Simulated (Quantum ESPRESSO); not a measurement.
# BAs, zinc blende or diamond type, strained in the (001) plane: a series in biaxial strain in the plane, part 3 of 6

Wanted: a table for BAs, zinc blende or diamond type, strained in the (001) plane against biaxial strain in the plane, and what can be fitted to it.

Quantum ESPRESSO 7.5; plane-wave DFT, PBE, GBRV ultrasoft pseudopotentials.

So far. Step 2 (Relaxing cell and ions of the reference):  The last row is no step: it is a fresh SCF in the final cell with a new plane-wave basis, +0 meV from the row before. Step 3 (Variable-cell relaxation, -4 %):  The last row is no step: it is a fresh SCF in the final cell with a new plane-wave basis, -0 meV from the row before.

**5. Complex band structure, -4 %**

Level of this step: complex band structure by pwcond; plane-wave DFT, PBE, GBRV ultrasoft pseudopotentials (Quantum ESPRESSO).

pwcond with ikind = 0 solves for the decaying states at each energy.

Contents of m0.cbs.in:

```
&inputcond
  outdir = './out'
  prefixl = 'm0.scf'
  band_file = 'm0.cbs'
  ikind = 0
  ewind = 4.0
  epsproj = 1e-05
  nz1 = 7
  energy0 = 3.5
  denergy = -0.1
/
3
  0.00000000 0.00000000 1.00000000
  0.50000000 0.00000000 1.00000000
  0.50000000 0.50000000 1.00000000
46
```

On the command line:

```sh
$ OMP_NUM_THREADS=1 mpirun -n 4 pwcond.x -in m0.cbs.in > m0.cbs.out
```

Output:

```text
[banner, memory and clock lines left out]
Program PWCOND v.7.5 starts

          URL

     ./out/m0.scf.save/

     IMPORTANT: XC functional enforced from input :
     Exchange-correlation= PBE
                           (   1   4   3   4   0   0   0)
     Any further DFT definition will be discarded
     Please, verify this is what you really want

     Reading collected, re-writing distributed wavefunctions

===== INPUT FILE containing the left lead =====

     GEOMETRY:

     lattice parameter (alat)  =       6.1817  a.u.
     the volume                =     354.6855 (a.u.)^3
     the cross section         =      38.2136 (a.u.)^2
     l of the unit cell        =       1.5015 (alat)
     number of atoms/cell      =            4
     number of atomic types    =            2

     crystal axes: (cart. coord. in units of alat)
               a(1) = (  1.0000  0.0000  0.0000 )
               a(2) = (  0.0000  1.0000  0.0000 )
               a(3) = (  0.0000  0.0000  1.5015 )

   Cartesian axes

     site n.     atom                  positions (alat units)
          1        B      tau(  1)=(  0.0000  0.0000  1.5015  )
          2        As     tau(  2)=(  0.5000  0.0000  0.3754  )
          3        B      tau(  3)=(  0.5000  0.5000  0.7507  )
          4        As     tau(  4)=(  0.0000  0.5000  1.1261  )

     nr1s                      =           25
     nr2s                      =           25
     nr3s                      =           40
     nr1sx                     =           25
     nr2sx                     =           25
     nr3sx                     =           40
     nr1                       =           27
     nr2                       =           27
     nr3                       =           45
     nr1x                      =           27
     nr2x                      =           27
     nr3x                      =           45

 _______________________________
  Radii of nonlocal spheres:

     type       ibeta     ang. mom.          radius (alat units)
       B          1         0                    0.2023
       B          2         0                    0.2023
       B          3         1                    0.2023
       B          4         1                    0.2023
       As         1         0                    0.3117
       As         2         0                    0.3117
       As         3         1                    0.3117
       As         4         1                    0.3117
       As         5         2                    0.3117
       As         6         2                    0.3117
----- General information -----

----- Complex band structure calculation -----

     nrx                       =           25
     nry                       =           25
     nz1                       =            7

     energy0               =         3.5E+00
     denergy               =        -1.0E-01
     nenergy               =         46
     ecut2d                =         4.0E+01
     ewind                 =         4.0E+00
     epsproj               =         1.0E-05

     number of k_|| points=    3
                       cryst. coord.
        k(    1) = (   0.0000000   0.0000000), wk =   0.3333333
        k(    2) = (   0.5000000   0.0000000), wk =   0.3333333
        k(    3) = (   0.5000000   0.5000000), wk =   0.3333333
----- Information about left lead -----

     nocros                   =            8
     noins                    =           44
     norb                     =           60
     norbf                    =           60
     nrz                      =           40

      iorb      type   ibeta   ang. mom.   m       position (alat)
        1        1       1        0        1   taunew(   1)=(  0.0000  0.0000  0.0000)
        2        1       2        0        1   taunew(   2)=(  0.0000  0.0000  0.0000)
        3        1       3        1        1   taunew(   3)=(  0.0000  0.0000  0.0000)
        4        1       3        1        2   taunew(   4)=(  0.0000  0.0000  0.0000)
        5        1       3        1        3   taunew(   5)=(  0.0000  0.0000  0.0000)
        6        1       4        1        1   taunew(   6)=(  0.0000  0.0000  0.0000)
        7        1       4        1        2   taunew(   7)=(  0.0000  0.0000  0.0000)
        8        1       4        1        3   taunew(   8)=(  0.0000  0.0000  0.0000)
        9        2       1        0        1   taunew(   9)=(  0.5000  0.0000  0.3754)
       10        2       2        0        1   taunew(  10)=(  0.5000  0.0000  0.3754)
       11        2       3        1        1   taunew(  11)=(  0.5000  0.0000  0.3754)
       12        2       3        1        2   taunew(  12)=(  0.5000  0.0000  0.3754)
       13        2       3        1        3   taunew(  13)=(  0.5000  0.0000  0.3754)
       14        2       4        1        1   taunew(  14)=(  0.5000  0.0000  0.3754)
       15        2       4        1        2   taunew(  15)=(  0.5000  0.0000  0.3754)
       16        2       4        1        3   taunew(  16)=(  0.5000  0.0000  0.3754)
       17        2       5        2        1   taunew(  17)=(  0.5000  0.0000  0.3754)
       18        2       5        2        2   taunew(  18)=(  0.5000  0.0000  0.3754)
       19        2       5        2        3   taunew(  19)=(  0.5000  0.0000  0.3754)
       20        2       5        2        4   taunew(  20)=(  0.5000  0.0000  0.3754)
       21        2       5        2        5   taunew(  21)=(  0.5000  0.0000  0.3754)
       22        2       6        2        1   taunew(  22)=(  0.5000  0.0000  0.3754)
       23        2       6        2        2   taunew(  23)=(  0.5000  0.0000  0.3754)
       24        2       6        2        3   taunew(  24)=(  0.5000  0.0000  0.3754)
       25        2       6        2        4   taunew(  25)=(  0.5000  0.0000  0.3754)
       26        2       6        2        5   taunew(  26)=(  0.5000  0.0000  0.3754)
       27        1       1        0        1   taunew(  27)=(  0.5000  0.5000  0.7507)
       28        1       2        0        1   taunew(  28)=(  0.5000  0.5000  0.7507)
       29        1       3        1        1   taunew(  29)=(  0.5000  0.5000  0.7507)
       30        1       3        1        2   taunew(  30)=(  0.5000  0.5000  0.7507)
       31        1       3        1        3   taunew(  31)=(  0.5000  0.5000  0.7507)
       32        1       4        1        1   taunew(  32)=(  0.5000  0.5000  0.7507)
       33        1       4        1        2   taunew(  33)=(  0.5000  0.5000  0.7507)
       34        1       4        1        3   taunew(  34)=(  0.5000  0.5000  0.7507)
       35        2       1        0        1   taunew(  35)=(  0.0000  0.5000  1.1261)
       36        2       2        0        1   taunew(  36)=(  0.0000  0.5000  1.1261)
       37        2       3        1        1   taunew(  37)=(  0.0000  0.5000  1.1261)
       38        2       3        1        2   taunew(  38)=(  0.0000  0.5000  1.1261)
       39        2       3        1        3   taunew(  39)=(  0.0000  0.5000  1.1261)
       40        2       4        1        1   taunew(  40)=(  0.0000  0.5000  1.1261)
       41        2       4        1        2   taunew(  41)=(  0.0000  0.5000  1.1261)
       42        2       4        1        3   taunew(  42)=(  0.0000  0.5000  1.1261)
       43        2       5        2        1   taunew(  43)=(  0.0000  0.5000  1.1261)
       44        2       5        2        2   taunew(  44)=(  0.0000  0.5000  1.1261)
       45        2       5        2        3   taunew(  45)=(  0.0000  0.5000  1.1261)
       46        2       5        2        4   taunew(  46)=(  0.0000  0.5000  1.1261)
       47        2       5        2        5   taunew(  47)=(  0.0000  0.5000  1.1261)
       48        2       6        2        1   taunew(  48)=(  0.0000  0.5000  1.1261)
       49        2       6        2        2   taunew(  49)=(  0.0000  0.5000  1.1261)
       50        2       6        2        3   taunew(  50)=(  0.0000  0.5000  1.1261)
       51        2       6        2        4   taunew(  51)=(  0.0000  0.5000  1.1261)
       52        2       6        2        5   taunew(  52)=(  0.0000  0.5000  1.1261)
       53        1       1        0        1   taunew(  53)=(  0.0000  0.0000  1.5015)
       54        1       2        0        1   taunew(  54)=(  0.0000  0.0000  1.5015)
       55        1       3        1        1   taunew(  55)=(  0.0000  0.0000  1.5015)
       56        1       3        1        2   taunew(  56)=(  0.0000  0.0000  1.5015)
       57        1       3        1        3   taunew(  57)=(  0.0000  0.0000  1.5015)
       58        1       4        1        1   taunew(  58)=(  0.0000  0.0000  1.5015)
       59        1       4        1        2   taunew(  59)=(  0.0000  0.0000  1.5015)
       60        1       4        1        3   taunew(  60)=(  0.0000  0.0000  1.5015)
    k slab    z(k)  z(k+1)     crossing(iorb=1,norb)
    1   0.0000 0.0375 0.0375   111111110000000000000000000000000000000000000000000000000000
    2   0.0375 0.0751 0.0375   111111111111111111111111110000000000000000000000000000000000
    3   0.0751 0.1126 0.0375   111111111111111111111111110000000000000000000000000000000000
    4   0.1126 0.1501 0.0375   111111111111111111111111110000000000000000000000000000000000
    5   0.1501 0.1877 0.0375   111111111111111111111111110000000000000000000000000000000000
    6   0.1877 0.2252 0.0375   111111111111111111111111110000000000000000000000000000000000
    7   0.2252 0.2628 0.0375   000000001111111111111111110000000000000000000000000000000000
    8   0.2628 0.3003 0.0375   000000001111111111111111110000000000000000000000000000000000
    9   0.3003 0.3378 0.0375   000000001111111111111111110000000000000000000000000000000000
   10   0.3378 0.3754 0.0375   000000001111111111111111110000000000000000000000000000000000
   11   0.3754 0.4129 0.0375   000000001111111111111111110000000000000000000000000000000000
   12   0.4129 0.4504 0.0375   000000001111111111111111110000000000000000000000000000000000
   13   0.4504 0.4880 0.0375   000000001111111111111111110000000000000000000000000000000000
   14   0.4880 0.5255 0.0375   000000001111111111111111110000000000000000000000000000000000
   15   0.5255 0.5631 0.0375   000000001111111111111111111111111100000000000000000000000000
   16   0.5631 0.6006 0.0375   000000001111111111111111111111111100000000000000000000000000
   17   0.6006 0.6381 0.0375   000000001111111111111111111111111100000000000000000000000000
   18   0.6381 0.6757 0.0375   000000001111111111111111111111111100000000000000000000000000
   19   0.6757 0.7132 0.0375   000000001111111111111111111111111100000000000000000000000000
   20   0.7132 0.7507 0.0375   000000000000000000000000001111111100000000000000000000000000
   21   0.7507 0.7883 0.0375   000000000000000000000000001111111100000000000000000000000000
   22   0.7883 0.8258 0.0375   000000000000000000000000001111111111111111111111111100000000
   23   0.8258 0.8633 0.0375   000000000000000000000000001111111111111111111111111100000000
   24   0.8633 0.9009 0.0375   000000000000000000000000001111111111111111111111111100000000
   25   0.9009 0.9384 0.0375   000000000000000000000000001111111111111111111111111100000000
   26   0.9384 0.9760 0.0375   000000000000000000000000001111111111111111111111111100000000
   27   0.9760 1.0135 0.0375   000000000000000000000000000000000011111111111111111100000000
   28   1.0135 1.0510 0.0375   000000000000000000000000000000000011111111111111111100000000
   29   1.0510 1.0886 0.0375   000000000000000000000000000000000011111111111111111100000000
   30   1.0886 1.1261 0.0375   000000000000000000000000000000000011111111111111111100000000
   31   1.1261 1.1636 0.0375   000000000000000000000000000000000011111111111111111100000000
   32   1.1636 1.2012 0.0375   000000000000000000000000000000000011111111111111111100000000
   33   1.2012 1.2387 0.0375   000000000000000000000000000000000011111111111111111100000000
   34   1.2387 1.2762 0.0375   000000000000000000000000000000000011111111111111111100000000
   35   1.2762 1.3138 0.0375   000000000000000000000000000000000011111111111111111111111111
   36   1.3138 1.3513 0.0375   000000000000000000000000000000000011111111111111111111111111
   37   1.3513 1.3889 0.0375   000000000000000000000000000000000011111111111111111111111111
   38   1.3889 1.4264 0.0375   000000000000000000000000000000000011111111111111111111111111
   39   1.4264 1.4639 0.0375   000000000000000000000000000000000011111111111111111111111111
   40   1.4639 1.5015 0.0375   000000000000000000000000000000000000000000000000000011111111
 ngper, shell number =          121          20
 ngper, n2d =          121         118
---  E-Ef =    3.5000000  k =    0.0000000   0.0000000
---  ie =          1  ik =          1
 Nchannels of the left tip =            3
 Right moving states:
   k1(2pi/a)   k2(2pi/a)   E-Ef (eV)
   0.1197905  -0.0000000   3.5000000
   0.1197905  -0.0000000   3.5000000
   0.3753636   0.0000000   3.5000000
 Left moving states:
   k1(2pi/a)   k2(2pi/a)   E-Ef (eV)
  -0.1197904  -0.0000000   3.5000000
  -0.1197904  -0.0000000   3.5000000
  -0.3753634   0.0000000   3.5000000

---  E-Ef =    3.4000000  k =    0.0000000   0.0000000
---  ie =          2  ik =          1
 Nchannels of the left tip =            4
 Right moving states:
   k1(2pi/a)   k2(2pi/a)   E-Ef (eV)
  -0.0268187   0.0000000   3.4000000
   0.1049824  -0.0000000   3.4000000
   0.1049824  -0.0000000   3.4000000
   0.3616183   0.0000000   3.4000000
 Left moving states:
   k1(2pi/a)   k2(2pi/a)   E-Ef (eV)
   0.0268182  -0.0000000   3.4000000
  -0.1049902  -0.0000000   3.4000000
  -0.1049902  -0.0000000   3.4000000
  -0.3616181   0.0000000   3.4000000
[... further energies and points left out ...]
---  E-Ef =   -0.9000000  k =    0.5000000   0.5000000
---  ie =         45  ik =          3
 Nchannels of the left tip =            0
 Right moving states:
   k1(2pi/a)   k2(2pi/a)   E-Ef (eV)
 Left moving states:
   k1(2pi/a)   k2(2pi/a)   E-Ef (eV)

---  E-Ef =   -1.0000000  k =    0.5000000   0.5000000
---  ie =         46  ik =          3
 Nchannels of the left tip =            0
 Right moving states:
   k1(2pi/a)   k2(2pi/a)   E-Ef (eV)
 Left moving states:
   k1(2pi/a)   k2(2pi/a)   E-Ef (eV)

Note: The following floating-point exceptions are signalling: IEEE_UNDERFLOW_FLAG IEEE_DENORMAL
Note: The following floating-point exceptions are signalling: IEEE_UNDERFLOW_FLAG IEEE_DENORMAL
Note: The following floating-point exceptions are signalling: IEEE_UNDERFLOW_FLAG IEEE_DENORMAL
Note: The following floating-point exceptions are signalling: IEEE_UNDERFLOW_FLAG IEEE_DENORMAL
```

The job ended after 88 s (4 MPI ranks of Intel Xeon Platinum 8259CL at 2.50GHz (Skylake/Cascade Lake), shared host; peak memory 0.27 GiB; 5.9 min of CPU time).

K across = (0, 0) in the cell's reciprocal vectors; values within 0.0025 1/Å of each other count once, columns are sorted by size at each energy, a dash where no further value was kept. The Im kz of the slowest decaying states by energy, zero at the highest filled level of the SCF mesh:

```csv
energy (eV),decay 1 (Å⁻¹),decay 2 (Å⁻¹),decay 3 (Å⁻¹)
-1.00,0.848,1.82,2.04
-0.80,0.813,1.81,2.02
-0.60,0.047,0.777,1.80
-0.40,0.116,0.739,1.78
-0.10,0.17,0.679,1.76
0.00,0.009,0.184,0.657
0.10,0.073,0.196,0.635
0.30,0.12,0.217,0.587
0.50,0.148,0.234,0.536
0.70,0.166,0.249,0.478
0.90,0.179,0.262,0.412
1.10,0.187,0.273,0.333
1.40,0.146,0.192,0.287
1.60,0.19,0.294,1.65
1.80,0.186,0.3,1.63
2.00,0.178,0.305,1.62
2.20,0.167,0.309,1.60
2.40,0.151,0.312,1.59
2.60,0.129,0.314,1.57
2.90,0.074,0.318,1.55
3.10,0.321,1.54,1.73
3.30,0.326,1.52,1.72
3.50,0.089,0.333,1.51
```

K across = (1/2, 0) in the cell's reciprocal vectors; values within 0.0025 1/Å of each other count once, columns are sorted by size at each energy, a dash where no further value was kept. The Im kz of the slowest decaying states by energy, zero at the highest filled level of the SCF mesh:

```csv
energy (eV),decay 1 (Å⁻¹),decay 2 (Å⁻¹),decay 3 (Å⁻¹)
-1.00,0.224,0.589,1.25
-0.80,0.231,0.62,1.23
-0.70,0.234,0.631,1.21
-0.50,0.239,0.648,1.19
-0.40,0.241,0.655,1.18
-0.20,0.243,0.664,1.15
-0.10,0.244,0.668,1.14
0.00,0.244,0.67,1.13
0.10,0.244,0.672,1.11
0.20,0.243,0.673,1.1
0.40,0.241,0.673,1.07
0.60,0.237,0.671,1.05
0.70,0.234,0.669,1.03
0.90,0.228,0.665,1.00
1.00,0.224,0.662,0.989
1.20,0.214,0.654,0.96
1.30,0.209,0.65,0.944
1.50,0.195,0.641,0.913
1.60,0.188,0.635,0.897
1.80,0.169,0.624,0.864
1.90,0.158,0.617,0.847
2.10,0.13,0.604,0.811
2.30,0.09,0.589,0.774
2.40,0.058,0.58,0.754
2.60,0.563,0.713,2.03
2.70,0.554,0.692,2.02
2.90,0.534,0.645,2.01
3.00,0.523,0.62,2.00
3.20,0.5,0.566,1.98
3.30,0.488,0.535,1.98
3.50,0.461,0.466,1.96
```

K across = (1/2, 1/2) in the cell's reciprocal vectors; values within 0.0025 1/Å of each other count once, columns are sorted by size at each energy, a dash where no further value was kept. The Im kz of the slowest decaying states by energy, zero at the highest filled level of the SCF mesh:

```csv
energy (eV),decay 1 (Å⁻¹),decay 2 (Å⁻¹),decay 3 (Å⁻¹)
-1.00,0.299,0.308,2.23
-0.80,0.288,0.297,2.22
-0.70,0.282,0.291,2.21
-0.50,0.269,0.278,2.20
-0.40,0.261,0.271,2.19
-0.20,0.244,0.254,2.18
-0.10,0.235,0.244,2.17
0.00,0.225,0.234,2.17
0.10,0.214,0.223,2.16
0.20,0.203,0.212,2.15
0.40,0.176,0.184,2.14
0.60,0.141,0.149,2.13
0.70,0.12,0.128,2.12
0.90,0.052,0.061,2.11
1.00,2.1,2.15,2.44
1.20,2.09,2.14,2.43
1.30,2.08,2.13,2.42
1.50,2.06,2.12,2.42
1.60,2.06,2.12,2.41
1.80,2.04,2.10,2.40
1.90,2.04,2.1,2.40
2.10,2.02,2.09,2.39
2.30,2.01,2.08,2.38
2.40,2.00,2.07,2.37
2.60,1.99,2.06,2.36
2.70,1.98,2.06,2.36
2.90,1.96,2.04,2.35
3.00,1.96,2.04,2.34
3.20,1.94,2.03,2.33
3.30,1.93,2.02,2.33
3.50,1.92,2.01,2.32
```

(Continued in part 4 of 6.)

[Logs are printed without paths, hosts, clocks, repeated set-up lines and the standing remarks that a program may print on its own settings, such as how far it seeks lower states.]

[Hosts, paths, dates, database ids (printed as entryN), source tags and the programs' standing remarks are cut or masked in the printed files.]

[Maps of the electrostatic potential energy from the unnamed code leave out the sawtooth potential of an applied field or a dipole correction, so their vacuum need not be flat; planar profiles and work functions include it.]
